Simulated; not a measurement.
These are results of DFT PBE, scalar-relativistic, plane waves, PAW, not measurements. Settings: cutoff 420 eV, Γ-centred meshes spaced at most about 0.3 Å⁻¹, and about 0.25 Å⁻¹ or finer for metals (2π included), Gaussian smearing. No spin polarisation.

Each guess is relaxed in cell and atoms at zero pressure, on a coarse mesh first where it starts far from rest and then on a converged one. The steps can't lower the symmetry of the start, but it can rise. Energies are static (0 K, no zero-point motion).

Two unrelaxed guesses for Cs₄In:

A.

```
CELL_PARAMETERS angstrom
-3.89381 3.89381 3.89381
3.89381 -3.89381 3.89381
3.89381 3.89381 -3.89381
ATOMIC_POSITIONS crystal
Cs 0.50000 0.50000 0.50000
Cs 0.00000 0.00000 0.50000
Cs 0.00000 0.50000 0.00000
Cs 0.50000 0.00000 0.00000
In 0.00000 0.00000 0.00000
```

B.

```
CELL_PARAMETERS angstrom
-4.19350 4.19350 4.19350
4.19350 -4.19350 4.19350
4.19350 4.19350 -4.19350
ATOMIC_POSITIONS crystal
Cs 0.34960 0.34960 0.34960
Cs 0.65040 0.00000 0.00000
Cs 0.00000 0.00000 0.65040
Cs 0.00000 0.65040 0.00000
In 0.00000 0.00000 0.00000
```

Question: Where do they end, and which end is lower?

Answer: Both fall into one structure. A: Im-3m at 47.2 Å³/atom → Im-3m at 90.0 Å³/atom; B: I-43m at 59.0 Å³/atom → Im-3m at 90.0 Å³/atom. Conventional cell: a = 9.654 Å. Around Cs lie 2 In at 4.18 Å and 6 Cs at 4.83 Å; In has 8 Cs at 4.18 Å.

```
Cs In
1.0
    -4.82678    4.82678    4.82678
     4.82678   -4.82678    4.82678
     4.82678    4.82678   -4.82678
Cs In
4 1
Cartesian
  2.4134 2.4134 2.4134
  -2.4134 2.4134 2.4134
  2.4134 2.4134 -2.4134
  2.4134 -2.4134 2.4134
  0.0000 0.0000 0.0000
```

Ends held by symmetry can be saddle points. Even the lowest of the cells shown lies +0.08 eV/atom against the elements. Some types were kept out of the candidates beforehand, so the set may lack a known form.
